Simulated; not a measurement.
Input and steps of a relaxation of cell and atoms on B2SbN as one 4-atom ordering (R3m) on the zincblende lattice (a PAW code, r2SCAN). The starting cell comes from a relaxation with PBE.

```yaml
crystal:
  lattice:
    - [1.6247951095, 0.9380758938, 5.354221613]
    - [-1.6247951095, 0.9380758938, 5.354221613]
    - [0.0, -1.8761517877, 5.354221613]
  atoms:
    - { symbol: "N", position: [0.0057881359, 0.0057881359, 0.0057881359] }
    - { symbol: Sb, position: [0.5007112009, 0.5007112009, 0.5007112009] }
    - { symbol: B, position: [0.6423305264, 0.6423305264, 0.6423305264] }
    - { symbol: B, position: [0.1011701368, 0.1011701368, 0.1011701368] }
kpoints:
  mp_grid: { grid: [8, 8, 8] }
hamiltonian:
  xc: r2scan
scf:
  occupations: { method: fermi_dirac, width: 0.02 }
relax:
  f_tol: 0.005
  cell: {}
output:
  write_density: true
  write_potential: true
  elf: true
  volumetric_format: npy
```

The trajectory has 6 recorded frames, each with fractional positions and then forces in eV/Å along x, y and z. The last, and any step after a large change of cell, is solved on a basis re-selected at its cell; pressure is positive in compression.

Step 1: energy 0.0 meV/atom from step 1, largest force component 0.152 eV/Å, pressure -1.52 GPa; a = 5.673 Å, b = 5.673 Å, c = 5.673 Å, α = 33.28°, β = 33.28°, γ = 33.28°
```
N  0.0058 0.0058 0.0058     0.000   0.000   0.152
Sb 0.5007 0.5007 0.5007     0.000   0.000  -0.145
B  0.6423 0.6423 0.6423     0.000   0.000  -0.119
B  0.1012 0.1012 0.1012     0.000   0.000   0.112
```

Step 2: energy -1.0 meV/atom from step 1, largest force component 0.045 eV/Å, pressure +0.20 GPa; a = 5.641 Å, b = 5.641 Å, c = 5.641 Å, α = 33.44°, β = 33.44°, γ = 33.44°
```
N  0.0060 0.0060 0.0060     0.000   0.000   0.010
Sb 0.5004 0.5004 0.5004     0.000   0.000   0.026
B  0.6419 0.6419 0.6419     0.000   0.000   0.009
B  0.1017 0.1017 0.1017     0.000   0.000  -0.045
```

Question: Estimate where the relaxation ends.

Answer:
Step 3: energy -1.0 meV/atom from step 1, largest force component 0.020 eV/Å, pressure 0.00 GPa; a = 5.643 Å, b = 5.643 Å, c = 5.643 Å, α = 33.44°, β = 33.44°, γ = 33.44°
```
N  0.0059 0.0059 0.0059     0.000   0.000   0.020
Sb 0.5004 0.5004 0.5004     0.000   0.000   0.005
B  0.6420 0.6420 0.6420     0.000   0.000  -0.010
B  0.1017 0.1017 0.1017     0.000   0.000  -0.015
```

Step 4 (rejected): energy -1.0 meV/atom from step 1, largest force component 0.029 eV/Å, pressure -0.01 GPa; a = 5.644 Å, b = 5.644 Å, c = 5.644 Å, α = 33.44°, β = 33.44°, γ = 33.44°
```
N  0.0060 0.0060 0.0060     0.000   0.000  -0.029
Sb 0.5004 0.5004 0.5004     0.000   0.000  -0.008
B  0.6419 0.6419 0.6419     0.000   0.000   0.020
B  0.1016 0.1016 0.1016     0.000   0.000   0.017
```

Step 5: energy -1.0 meV/atom from step 1, largest force component 0.001 eV/Å, pressure 0.00 GPa; a = 5.643 Å, b = 5.643 Å, c = 5.643 Å, α = 33.44°, β = 33.44°, γ = 33.44°
```
N  0.0060 0.0060 0.0060     0.000   0.000  -0.001
Sb 0.5004 0.5004 0.5004     0.000   0.000   0.000
B  0.6420 0.6420 0.6420     0.000   0.000  -0.001
B  0.1017 0.1017 0.1017     0.000   0.000   0.001
```

Step 6: energy -1.0 meV/atom from step 1, largest force component 0.001 eV/Å, pressure 0.00 GPa; a = 5.643 Å, b = 5.643 Å, c = 5.643 Å, α = 33.44°, β = 33.44°, γ = 33.44°
```
N  0.0060 0.0060 0.0060     0.000   0.000  -0.001
Sb 0.5004 0.5004 0.5004     0.000   0.000   0.000
B  0.6420 0.6420 0.6420     0.000   0.000  -0.001
B  0.1017 0.1017 0.1017     0.000   0.000   0.001
```

In 5 steps the volume changed by -0.7 %; between the first SCF and the last, each on a basis chosen for its cell, the energy fell by 1.0 meV an atom. Final cell: it is trigonal, R3m (No. 160); a = 3.248 Å, c = 15.968 Å in the conventional setting, 12.15 Å³ an atom. N is surrounded by 4 B at 1.53–1.94 Å; Sb is surrounded by 4 B at 2.15–2.26 Å and 6 Sb at 3.25 Å; B is surrounded by 3 N at 1.94 Å and 1 Sb at 2.26 Å; B is surrounded by 1 N at 1.53 Å and 3 Sb at 2.15 Å.

Command: `dft run input.yaml --threads 2 --pin off --max-ram 2211MiB --backend cpu --events-out ev --progress --plain --runs-dir out`.

Question: It took 19 s on 2 threads of Intel(R) Xeon(R) 6975P-C (Granite Rapids), on a shared host. What peak of host memory did it reach?

Answer: About 0.6 GiB.

The structure was generated, not taken from experiment, and needn't be the ground state; spin polarisation is off.

Overlapping bands make a metal at that level, for which these meshes are coarse; small forces, stresses and energy differences are uncertain.
